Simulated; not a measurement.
**Choice of functional: Au**

```
Au
1.0
     0.00000    2.07827    2.07827
     2.07827    0.00000    2.07827
     2.07827    2.07827    0.00000
Au
1
Direct
  0.00000 0.00000 0.00000
```

The structure comes from a relaxation in the same program, started in the fcc type, and has space group Fm-3m. Whether it is a known phase or the ground state wasn't checked.

Spin–orbit coupling is left out, though it moves levels of the heavy atoms by tenths of an eV or more.

One fixed cell is solved with several functionals by full-potential LAPW, scalar-relativistically. A positive pressure means that the functional wants a larger cell.

Sampling and basis: a Γ-centred 14×14×14 k mesh, Fermi–Dirac smearing of 0.03 eV, basis error target 1 meV/atom, no spin polarisation.

(1) One of the runs gave P (GPa) = 0.00, lowest level at Γ above −25 eV, from the valence-band top or, without a gap, the Fermi level (eV) = -9.25. Which setting was it?
A. PBEsol
B. r²SCAN
C. LDA
D. PBE

Answers

(1) D. The full set:
```json
{"setting": "PBE", "P (GPa)": "0.00", "lowest level at Γ above −25 eV, from the valence-band top or, without a gap, the Fermi level (eV)": "-9.25"}
{"setting": "LDA", "P (GPa)": "-12.40", "lowest level at Γ above −25 eV, from the valence-band top or, without a gap, the Fermi level (eV)": "-9.31"}
{"setting": "PBEsol", "P (GPa)": "-8.13", "lowest level at Γ above −25 eV, from the valence-band top or, without a gap, the Fermi level (eV)": "-9.30"}
{"setting": "r²SCAN", "P (GPa)": "-3.37", "lowest level at Γ above −25 eV, from the valence-band top or, without a gap, the Fermi level (eV)": "-9.48"}
```

Cost: 4 timed runs behind this took 4.3 to 14 s of wall time each, on one thread of AMD EPYC 9B45 (Zen 5), where recorded. Launch command: `dft run input.yaml --threads 1 --pin off --max-ram 2048MiB --backend cpu --events-out ev --progress --plain --runs-dir out`. Some hosts were shared, and the program was a development build.
